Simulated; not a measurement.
**Two states of NaFeF₂**

```yaml
crystal:
  lattice:
    - [3.02077, 0.00000, 0.00000]
    - [-1.48610, 2.73866, 0.00000]
    - [0.00000, 0.00000, 13.80549]
  atoms:
    - { symbol: Na, position: [0.98003, 0.06100, 0.06367] }
    - { symbol: Fe, position: [0.28749, 0.59334, 0.26861] }
    - { symbol: F, position: [0.92752, 0.89644, 0.33451] }
    - { symbol: F, position: [0.60065, 0.26582, 0.19649] }
```

The numbers come from plane-wave PAW DFT: PBE, with U_eff = 4.42 eV on Fe d (all-electron-ortho-atomic projectors), 420 eV, 7×7×1 Γ-centred k points, fermi-dirac occupations (width 0.018 eV). Nothing was relaxed.

State A: Fe2 up (collinear spin). State B: no moments (no spin polarisation).

**Question.** Compare the two self-consistent states.

**Answer.** State A is lower by 381.3 meV an atom at zero smearing.

```json
{"state": "A", "free energy (meV/atom)": "0.0", "largest moment in a small sphere (μB)": "3.18", "net moment (μB/cell)": "3.78", "gap on mesh (eV)": "metal", "pressure (GPa)": "9.5", "largest force (eV/Å)": "1.83"}
{"state": "B", "free energy (meV/atom)": "381.0", "largest moment in a small sphere (μB)": "0.00", "net moment (μB/cell)": "0.00", "gap on mesh (eV)": "metal", "pressure (GPa)": "3.7", "largest force (eV/Å)": "1.03"}
```

Origin: a slab in vacuum, so it need not be a known compound. Caveats: the exchange-correlation potential is rough where the density is thin; another magnetic order, which this cell may not hold, can open a gap; the k mesh is coarse if the cell is a metal; atoms or cell far from equilibrium; stress is the mean over slab and vacuum; odd electron count without spin polarisation, so a magnetic state may lie lower.

Cost: of two timed runs behind this (inputs of 4 atoms), the shorter took 43 s of wall time and the longer 78 s, on one thread (processor not recorded). The program was a development build.
